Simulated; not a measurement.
This guess for BeZnSe2 is about to be relaxed.

```
Be Zn Se
1.0
     3.80728    0.00000    0.00000
    -1.90364    3.29720    0.00000
     0.00000    0.00000    6.24661
Be Zn Se
1 1 2
Cartesian
  1.9036 1.0991 3.1233
  0.0000 2.1981 0.0000
  0.0000 2.1981 2.4049
  1.9036 1.0991 5.5283
```

These are results of DFT PBE, scalar-relativistic, plane waves, PAW, not measurements. Cutoff 420 eV, Gaussian smearing, Γ-centred meshes. Cell and atoms relax first on a coarse mesh and then on a converged one. In between, the cell is made exact in the group found at 0.06 Å. The steps can't lower the symmetry of their start. No spin polarisation.

A guess keeps its type if space group and coordination stay and the shape of the cell changes little (axis ratios within about 15 %, angles within 6°); the volume may change.

Problem. Does it keep its structure type, or change into something else?

Solution. It keeps its type. The symmetry stays P3m1 (No. 156). The volume per atom grows by 4.1 %, from 19.6 to 20.4 Å³. The shortest distance goes from 2.31 Å (Be–Se and Zn–Se) to 2.24 Å (Be–Se). The ratio c/a of the conventional cell changes by a factor of 1.01. Counting neighbours within 15 % of an atom's shortest distance, the start has Be 4, Se 4, Zn 4 and the end Be 4, Se 4, Zn 4.

The last run used a 12×12×4 mesh (in the run's order of axes) for its 4-atom cell and Gaussian smearing of 0.02 eV. A structure relaxed within its symmetry needn't be a true minimum. Another cell of BeZnSe2 relaxed alike, in P-4m2, lies 22 meV/atom lower, so this cell isn't the stable form at this level.

Wall time of the runs with 4 atoms in the input, where recorded: PBE single point, 6.8 s; PBE cell relaxation (3 runs), 55 to 74 s each. They ran on one thread of AMD EPYC 7R43 (Zen 3). Launch command: `dft run input.yaml --threads 1 --pin off --max-ram 2560MiB --backend cpu --events-out ev --progress --plain --runs-dir out`. Each time covers all that its run computed. The hosts were shared with other jobs. The program was a development build.
